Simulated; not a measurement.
# Sb2O3, before and after

Recipe of this trial structure of Sb2O3: 3-connected net, bridging atoms on its edges, bridges bent (P6_422, No. 181). Its size is a rough estimate.

start:

Space group P6_422 (No. 181). a = 9.618 Å, b = 9.618 Å, c = 6.103 Å, α = 90.00°, β = 90.00°, γ = 120.00°
```
atom  site  symmetry       x       y       z
  Sb    6h       .2.  0.3128  0.0000  0.5000
   O    3d       222  0.5000  0.0000  0.5000
   O    6i       ..2  0.1774  0.8226  0.6667
```

Method: DFT PBE, scalar-relativistic, plane waves, PAW. Cutoff 420 eV, Gaussian smearing, Γ-centred meshes. Cell and atoms relax first on a coarse mesh and then on a converged one. In between, the cell is made exact in the group found at 0.06 Å. The steps can't lower the symmetry of their start. No spin polarisation.

end:

Space group P6_422 (No. 181). a = 7.615 Å, b = 7.615 Å, c = 10.682 Å, α = 90.00°, β = 90.00°, γ = 120.00°
| atom | site | symmetry | x | y | z |
| --- | --- | --- | --- | --- | --- |
| Sb | 6h | .2. | 0.2442 | 0.0000 | 0.5000 |
| O | 3d | 222 | 0.5000 | 0.0000 | 0.5000 |
| O | 6i | ..2 | 0.1595 | 0.8405 | 0.6667 |

The symmetry stays P6_422 (No. 181). The volume per atom grows by 9.7 %, from 32.6 to 35.8 Å³. The shortest distance goes from 1.80 Å (Sb–O) to 1.95 Å (Sb–O). The ratio c/a of the conventional cell changes by a factor of 2.21. The energy falls by about 0.65 eV/atom (the start's value is from the coarse mesh).

```yaml
Volume_per_atom: 35.76 Å³
Density: 2.71 g/cm³
Formation_energy: −0.609 eV/atom
Gap_on_the_6×6×4_mesh_of_the_15-atom_cell: 0.13 eV
```

Energies over the elements count from the elements' standard structures at the same level (O₂ as a molecule), with no fitted energy shifts. It lies below the elements, which doesn't yet make it stable against other compounds or structures.

The last run used Gaussian smearing of 0.01 eV. Spin–orbit coupling, which can matter for Sb, is left out. Small gaps are read on the mesh alone, and bands can cross between its points. A structure relaxed within its symmetry needn't be a true minimum. In all, the 3 runs took 30 min on 1 thread of Intel(R) Xeon(R) Platinum 8375C CPU @ 2.90GHz (Ice Lake), with other jobs on the host.
